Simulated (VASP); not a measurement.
Cr3B4, 7 atoms in the cell. The structure is trigonal, space group R-3m (No. 166). The conventional cell has a = 2.952 Å, b = 2.952 Å, c = 23.103 Å, α = 90.00°, β = 90.00°, γ = 120.00°. Around Cr (site symmetry 3m) lie 6 B at 2.16 to 2.17 Å. Cr (site symmetry -3m) is surrounded by 12 B at 2.26 to 2.27 Å. B (site symmetry 3m) is surrounded by 3 B at 1.70 Å. B (site symmetry 3m) is surrounded by 3 B at 1.70 Å. The cell was built by a generator and needn't be a form met in nature.

| Property | Result |
| --- | --- |
| Program | VASP 6.6.1 |
| Task | relaxation of cell and atoms |
| Functional | PBE |
| Potentials or basis | VASP PAW PBE potentials, release 64 (Cr_pv, B) |
| Cutoff | 520 eV |
| k mesh | 10 × 10 × 10 |
| Occupations | gaussian, width 0.1 eV |
| Spin | collinear spin, ferromagnetic start |
| Starting moments | [3.0, 3.0, 3.0, 0.0, 0.0, 0.0, 0.0] μB |
| Further INCAR settings | ALGO = Normal; EDIFF = 1e-06; IBRION = 2; EDIFFG = -0.01; NSW = 90; ISIF = 3 |

Potentials or basis: VASP PAW PBE potentials, release 64 (Cr_pv, B).

Launch:

```console
$ cat potpaw_PBE.64/Cr_pv/POTCAR potpaw_PBE.64/B/POTCAR > POTCAR
$ mpirun -np 8 vasp_std > vasp.out
```

Hardware: 8 MPI ranks on Intel(R) Xeon(R) Platinum 8488C (Sapphire Rapids), with other jobs on the host.

Q: How long does it take, and how much memory?

A: Wall time 24 min on 8 MPI ranks on Intel(R) Xeon(R) Platinum 8488C (Sapphire Rapids), on a shared host, peak memory 0.91 GiB a rank. Counts: scf iterations 51, k points 116, ion steps 6.
